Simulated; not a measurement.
This ScF₃ structure is the end of a relaxation. The cell was found from a structure generator's guess, not taken from experiment.

Computed with DFT PBE, scalar-relativistic, plane waves, PAW. Cutoff 420 eV, Γ-centred mesh, Gaussian smearing, no spin polarisation.

```
Sc F
1.0
     5.60299    0.00000    0.00000
    -2.80149    4.85233    0.00000
     0.00000    0.00000    9.87375
Sc F
4 12
Direct
  0.00000 0.00000 0.50000
  0.00000 0.00000 0.00000
  0.66667 0.33333 0.25000
  0.33333 0.66667 0.75000
  0.82925 0.65849 0.38106
  0.82925 0.17075 0.38106
  0.34151 0.17075 0.38106
  0.65849 0.82925 0.61894
  0.17075 0.82925 0.61894
  0.17075 0.34151 0.61894
  0.82925 0.65849 0.11894
  0.82925 0.17075 0.11894
  0.34151 0.17075 0.11894
  0.65849 0.82925 0.88106
  0.17075 0.82925 0.88106
  0.17075 0.34151 0.88106
```

Energies over the elements count from the elements' standard structures at the same level (F₂ as a molecule), with no fitted energy shifts.

(1) What space group does it have?

(2) What is its formation energy per atom?

(3) Is it a metal?

Answers

(1) P6_3/mmc (No. 194). Conventional cell: a = 5.603 Å, c = 9.874 Å. Around Sc on a site of symmetry -3m lie 6 F at 2.03 Å; around Sc on a site of symmetry -6m2 lie 6 F at 2.04 Å; F is surrounded by 2 Sc at 2.03–2.04 Å.

(2) −3.918 eV/atom. It lies below the elements, which doesn't yet make it stable against other compounds or structures.

(3) No, the gap on the 6×6×4 mesh is 5.80 eV.

The last run used a 6×6×4 mesh (in the run's order of axes) for its 16-atom cell and Gaussian smearing of 0.02 eV. Kohn–Sham gaps at this level usually fall short of measured ones. A later test with randomly moved atoms led to a structure 21 meV/atom lower, so this end is a saddle point or a shallow minimum.

Wall times with 16 atoms in the input, where recorded: PBE single point, 4.8 s; PBE cell relaxation, 19 s. They ran on 4 threads of Arm Neoverse V1. Launch command: `dft run input.yaml --threads 4 --pin off --max-ram 8192MiB --backend cpu --events-out ev --progress --plain --runs-dir out`. Each time covers all that its run computed. The hosts were shared, so the times are rough. The program was a development build.
